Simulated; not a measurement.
# Notes on HfS4

```xyz
10
Lattice="5.7836 0.0000 0.0000 0.0000 5.7836 0.0000 0.0000 0.0000 6.0455" Properties=species:S:1:pos:R:3 pbc="T T T"
Hf    0.0000    0.0000    1.3572
Hf    0.0000    0.0000    4.3800
S     0.8328    1.8970    0.0000
S     3.8866    0.8328    0.0000
S     4.9507    3.8866    0.0000
S     1.8970    4.9507    0.0000
S     4.9507    1.8970    3.0227
S     1.8970    0.8328    3.0227
S     0.8328    3.8866    3.0227
S     3.8866    4.9507    3.0227
```

Single point with PBE, no spin polarisation. Cutoff 420 eV, PAW datasets, 5×5×4 Γ-centred k mesh, fermi-dirac filling (width 0.0104 eV).

**Forces.** The largest is on S4 (and as large on other atoms): 1.62 eV/Å, components (-1.33, -0.85, -0.33). It makes 124° with the line to a nearest neighbour, Hf1 at 2.48 Å.
**Electronic structure.** It is a metal, with about 1.6 states/eV a cell as the mean within 0.25 eV of the Fermi level, mostly S p (84 %).
**Charges.** Bader charges in e: Hf +1.93, S -0.48. In the mean Hf gives up most and S takes most.
**Contacts.** Hf–S at 2.48 Å: least valence density 0.52 e/Å³ and ELF 0.39 there. S–S at 2.59 Å: least valence density 0.38 e/Å³ and ELF 0.60 there. Both are smooth PAW fields, read partly inside the augmentation spheres.
**Formation energy.** -0.51 eV an atom against the elements' usual phases (free molecules for gases, crystals otherwise, with no correction for O₂ or N₂), so it is bound against them; other compounds may still compete. Relaxing would lower it.

Origin: a known structure type with other elements, at an estimated volume, so it need not be a known compound. Caveats: atoms or cell far from equilibrium.

Cost: the run behind this (10 atoms in its input) took 1.8 min on one thread (processor not recorded). The program was a development build.
